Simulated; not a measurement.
# ThB$_{6}$: reading a single point

```
B Th
1.0
     4.20383   -0.08093   -0.04219
    -0.08093    4.19694    0.02320
    -0.04219    0.02320    4.16426
B Th
6 1
Direct
  0.19959 0.50055 0.49517
  0.50733 0.19952 0.50553
  0.79344 0.49890 0.49601
  0.49149 0.79605 0.49343
  0.50999 0.49381 0.20353
  0.50261 0.49171 0.80265
  0.00663 0.00453 0.00220
```

Level: r2SCAN, no spin polarisation; 500 eV; 4×4×4 Γ-centred mesh; fermi-dirac occupations (width 0.1 eV); the program, fixed geometry.

Is it stable against the elements?

-0.49 eV an atom against the elements' usual phases (free molecules for gases, crystals otherwise, with no correction for O₂ or N₂), so it is bound against them; other compounds may still compete. Relaxing would lower it.

What does the stress say?

The pressure is -9.1 GPa (compression positive), so with the atoms held at these fractions the cell would first shrink; the forces are large, so a full relaxation may end otherwise. The principal stresses -16.6, -7.7, -3.0 GPa differ, so its shape would change too.

What happens at the Fermi level?

It is a metal, with about 1.9 states/eV a cell as the mean within 0.25 eV of the Fermi level, mostly Th f (41 %), B p (36 %) and Th d (19 %).

Which atom feels the largest force, and which way?

The largest is on B3: 1.94 eV/Å, components (1.79, 0.43, 0.62). It makes 151° with the line to a nearest neighbour, B5 at 1.69 Å, pointing away from it.

Origin: a known structure type with other elements, at an estimated volume, so it need not be a known compound. Caveats: the k mesh is coarse if the cell is a metal; atoms or cell far from equilibrium.

The run behind this (7 atoms in its input) needed 9.5 s of wall time on one thread (processor not recorded). The program was a development build.
